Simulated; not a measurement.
Trial structure of NaHfO, not yet relaxed:

```
Na Hf O
1.0
     3.46547    0.00000    0.00000
     0.00000    3.46547    0.00000
     0.00000    0.00000    3.65501
Na Hf O
1 1 1
Cartesian
  1.7327 1.7327 1.8275
  0.0000 0.0000 0.0000
  1.7327 1.7327 0.0000
```

The calculation used an electronic-structure code, DFT PBE, scalar-relativistic, plane waves, PAW. Cutoff 420 eV; k points 6×6×6 on the computed 3-atom cell (Γ-centred); Gaussian smearing, width 0.10 eV; no spin polarisation.

The zero of energy is the elements' standard structures at the same level (O₂ as a molecule); no fitted shifts are applied.

Question: Estimate its pressure, forces and energy as it stands.

Answer: The pressure is 12.0 GPa (the mean over three directions, positive in compression), the largest force is 0.00 eV/Å (symmetry fixes the atoms), and the energy is −0.36 eV/atom against the elements. The shortest distance is 1.83 Å.

Question: How much does it gain on relaxing, and where does it end?

Answer: Relaxing gains about 0.89 eV/atom (the start's value is from the coarse mesh, so the gain is rough) in 22 ionic steps and ends at −1.25 eV/atom on the finer mesh. The symmetry stays P4/mmm (No. 123). The volume per atom grows by 26.1 %, from 14.6 to 18.5 Å³. The shortest distance goes from 1.83 Å (Na–O) to 2.18 Å (Hf–O). The ratio c/a of the conventional cell changes by a factor of 1.79. Conventional cell: a = 3.084 Å, c = 5.821 Å. Na is surrounded by 2 O at 2.91 Å, 4 Na at 3.08 Å and 8 Hf at 3.64 Å; Hf is surrounded by 4 O at 2.18 Å, 4 Hf at 3.08 Å and 8 Na at 3.64 Å; O has 4 Hf at 2.18 Å and 2 Na at 2.91 Å.

The last run used a 16×16×8 mesh (in the run's order of axes) for its 3-atom cell and Gaussian smearing of 0.10 eV. These runs have no spin–orbit coupling, which can matter for Hf. An odd number of electrons in the primitive cell allows no gap without spin; a larger cell or a magnetic state could open one. The relaxation can't lower the symmetry of the start. A structure relaxed within its symmetry needn't be a true minimum. Another cell of NaHfO relaxed alike, in Pmm2, lies 152 meV/atom lower, so this cell isn't the stable form at this level.

Wall-clock times, where recorded: PBE single point (3 atoms), 1.4 s; PBE cell relaxation (3 runs, 3 to 6 atoms), 31 s to 3.5 min each. They ran on one thread of Intel Xeon Gold 6455B (Sapphire Rapids). Launch command: `dft run input.yaml --threads 1 --pin off --max-ram 2560MiB --backend cpu --events-out ev --progress --plain --runs-dir out`. Each time covers all that its run computed. The hosts were shared, and the program was a development build.
